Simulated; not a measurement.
# HgTe: a single-point run

Wanted: a converged single-point run for HgTe, and a check of what comes out. The structure is shown as the input types it. The cell is built on a prototype (wurtzite) and needn't be the phase found in nature.

Method: density functional or hybrid calculation with the settings of its input, plane waves (as first typed).

3 further runs of the same task are left out: 1 for a known fault of the program, 2 that didn't finish.

## 1. The structure to begin with

It takes space group P6_3mc (No. 186, hexagonal). The conventional cell has a = 4.643 Å, b = 4.643 Å, c = 7.625 Å, α = 90.00°, β = 90.00°, γ = 120.00°. Hg (site symmetry 3m) has 4 Te at 2.85 Å as nearest neighbours. Te (site symmetry 3m) is surrounded by 4 Hg at 2.85 Å.

As a file:

```xyz
4
Lattice="4.6426 0.0000 0.0000 -2.3213 4.0206 0.0000 0.0000 0.0000 7.6245" Properties=species:S:1:pos:R:3 pbc="T T T"
Hg    0.0000    2.6804    0.0038
Hg    2.3213    1.3402    3.8160
Te    0.0000    2.6804    2.8554
Te    2.3213    1.3402    6.6676
```

## 2. Input and run

input.yaml reads:

```yaml
crystal:
  lattice:
    - [4.6426044299, 0.0, 0.0]
    - [-2.321302215, 4.020613376, 0.0]
    - [0.0, 0.0, 7.6245015987]
  atoms:
    - { symbol: Hg, position: [0.3333333333, 0.6666666667, 0.0004981612] }
    - { symbol: Hg, position: [0.6666666667, 0.3333333333, 0.5004981612] }
    - { symbol: Te, position: [0.3333333333, 0.6666666667, 0.3745018388] }
    - { symbol: Te, position: [0.6666666667, 0.3333333333, 0.8745018388] }
kpoints:
  mp_grid: { grid: [6, 6, 2] }
hamiltonian:
  xc: pbesol
scf:
  occupations: { method: fermi_dirac, width: 0.02 }
  n_extra_bands: 5
  max_iter: 95
output:
  forces: true
  stress: true
  eigenvalues: true
basis:
  ecutwfc: 120
```

Command:

```console
$ dft run input.yaml --threads 4 --pin off --max-ram 3686MiB --backend cpu --events-out ev --progress --plain --runs-dir out
```

**Question.** How will this run end, and is anything wrong with its input?

The run converged and reported no error, with warnings (cutoff below recommended). Its log warns: «basis.ecutwfc = 120 eV is below the records' recommended 420 eV ...»

Look at the input: basis.ecutwfc is 120. The cutoff lies far under what these potentials need. The potentials' recommended cutoff is 420 eV.

To check: delete basis.ecutwfc (the default then holds).

Run times: of two timed runs behind this (inputs of 4 atoms), the shorter needed 1.3 s of wall time and the longer 3.9 s, on 4 threads (processor not recorded). Of these: PBEsol single point, 3.9 s. The program was a development build.
